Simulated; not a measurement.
**Cu3Ni, single run**

input.yaml:

```yaml
crystal:
  lattice:
    - [3.628186, 0.0, 0.0]
    - [0.0, 3.628186, 0.0]
    - [0.0, 0.0, 3.628186]
  atoms:
    - { symbol: Ni, position: [0.0, 0.0, 0.0] }
    - { symbol: Cu, position: [0.0, 0.5, 0.5] }
    - { symbol: Cu, position: [0.5, 0.0, 0.5] }
    - { symbol: Cu, position: [0.5, 0.5, 0.0] }
  symmetry: { tolerance: 0.0003 }
kpoints:
  mp_grid: { grid: [3, 3, 3], shift: [0, 0, 0] }
magnetization:
  spin_polarized: false
scf:
  occupations: { method: fermi_dirac }
hamiltonian:
  pseudopotentials: { kind: paw }
  xc: pbe
basis:
  ecutwfc: 420
output:
  forces: true
  stress: true
  eigenvalues: true
```

Launch command:

```bash
dft run input.yaml --threads 1 --pin off --max-ram 2560MiB --backend cpu --events-out ev --progress --plain --runs-dir out
```

Origin of the cell: a known structure type with other elements, at an estimated volume, so it need not be a known compound.

The smearing width isn't typed, so it takes its default of 0.1 eV.

Output (shortened):

```
SCF iter   1: F=—  HF=-25715.118655 eV  Δρ=1.13e-3  dr2=2.70e-4  defer=4
SCF iter   2: F=—  HF=-25715.118830 eV  Δρ=6.83e-4  dr2=1.17e-4  defer=4
SCF iter   3: F=—  HF=-25715.118909 eV  Δρ=3.02e-4  dr2=2.93e-5
SCF iter   4: F=—  HF=-25715.118929 eV  Δρ=1.18e-4  dr2=5.06e-6
SCF iter   5: F=—  HF=-25715.118929 eV  Δρ=4.70e-5  dr2=7.59e-7
SCF iter   6: F=—  HF=-25715.118929 eV  Δρ=2.15e-5  dr2=1.41e-7
SCF iter   7: F=-25715.118929 eV  HF=-25715.118929 eV  Δρ=3.39e-6  dr2=2.37e-9
SCF 1 converged in 7 iterations: F = -25715.118929 eV  dr2 = 2.37e-9
SCF converged after 7 iterations
Free energy (F): -25715.118929 eV
Harris-Foulkes:  -25715.118929 eV  (|F-HF|=1.15e-9)
Internal energy: -25715.054292 eV  (E = F + TS)
E sigma→0 (E₀):  -25715.086611 eV
Entropy (-TS):   -0.064637 eV (-16.159 meV/atom)
[… 16 lines left out …]
--- Forces (eV/Å), atoms counted from 1 ---
  atom   1  Ni    -0.000000    -0.000000    -0.000000
  atom   2  Cu     0.000000     0.000000    -0.000000
  atom   3  Cu     0.000000    -0.000000     0.000000
  atom   4  Cu     0.000000    -0.000000    -0.000000
  max |Σ_I F_I| component: 0.0 eV/Å
--- Stress (GPa, compression-positive) ---
       -3.211379      -0.000000       0.000000
       -0.000000      -3.211379       0.000000
        0.000000       0.000000      -3.211379
  P = ⅓ Tr σ = -3.2114 GPa (-32.114 kbar)
```

Caveats: no spin polarisation, so a magnetic state may lie lower; settings drawn outside the advised range, so the result may not be the system's; the k mesh is coarse if the cell is a metal.

The run took 1.2 s on 1 thread of Intel(R) Xeon(R) Platinum 8259CL CPU @ 2.50GHz (Skylake/Cascade Lake) (shared host), peak memory 0.35 GiB, from the program's own first density.
